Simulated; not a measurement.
## Energy ranking of ErB structures

All numbers below come from an electronic-structure code, DFT PBE, scalar-relativistic, plane waves, PAW, and for the lanthanide a 4f-in-core norm-conserving potential. All cells share a 770 eV cutoff and Γ-centred k meshes spaced at most about 0.3 Å⁻¹ (about 0.25 or finer for metals, 2π included). No spin polarisation.

Formation energies are uncorrected and refer to the elements' standard structures at the same level.

Temperature and zero-point effects are left out. Larger cells and other orderings weren't all tried, so the list isn't exhaustive.

Invented guesses were relaxed alike, and ends that match in structure were merged. ΔE counts from the first row. Coordination counts B atoms around Er (those within 1.25 times the shortest such distance or 1.15 times the sum of covalent radii, 1.27 where that leaves under three). The ends were matched against large subsets of the Crystallography Open Database and the Materials Project, so a missing match doesn't prove that a structure is unreported.

```csv
#,reached from,type and space group,atoms,Å³/atom,coordination,ΔE (meV/atom),gap on mesh (eV),in databases
1,YbPd type (Pm-3m),"caesium chloride, Pm-3m (No. 221)",2,15.9,Er 8,0,0.00,no match
2,SnS type (Fm-3m),"rock salt, Fm-3m (No. 225)",2,18.2,Er 6,83,0.00,no match
3,CaTe type (P6_3/mmc),P6_3/mmc (No. 194),4,18.5,Er 6,232,0.00,no match
4,ZrTi type (P-6m2),"tungsten carbide, P-6m2 (No. 187)",2,18.5,Er 6,285,0.00,no match
```

The lowest: Space group Pm-3m (No. 221), cubic, a = 3.169 Å. Around Er lie 8 B at 2.74 Å and 6 Er at 3.17 Å; B has 8 Er at 2.74 Å and 6 B at 3.17 Å. Its energy over the elements is +0.21 eV/atom. It can't be a ground state, since the elements alone are lower. An observed structure of this formula, if there is one, may be missing.

```
CELL_PARAMETERS angstrom
3.16886 0.00000 0.00000
0.00000 3.16886 0.00000
0.00000 0.00000 3.16886
ATOMIC_POSITIONS crystal
Er 0.00000 0.00000 0.00000
B 0.50000 0.50000 0.50000
```

The second: Space group Fm-3m (No. 225), cubic, a = 5.265 Å. Er has 6 B at 2.63 Å; B has 6 Er at 2.63 Å. Counting B atoms around Er, the first has Er 8 and the second has Er 6. Cells relaxed within their symmetry can be saddle points. Some candidate types were left out of the draw beforehand, so a known form may be missing.

The lanthanide is trivalent by construction, without f bands, f moments or other valences. The reference runs of the other elements, and any phases without the lanthanide, used 420 eV, which shifts energies against them by under 10 meV/atom. The lanthanide's reference is the lowest of its hcp, dhcp and fcc cells.
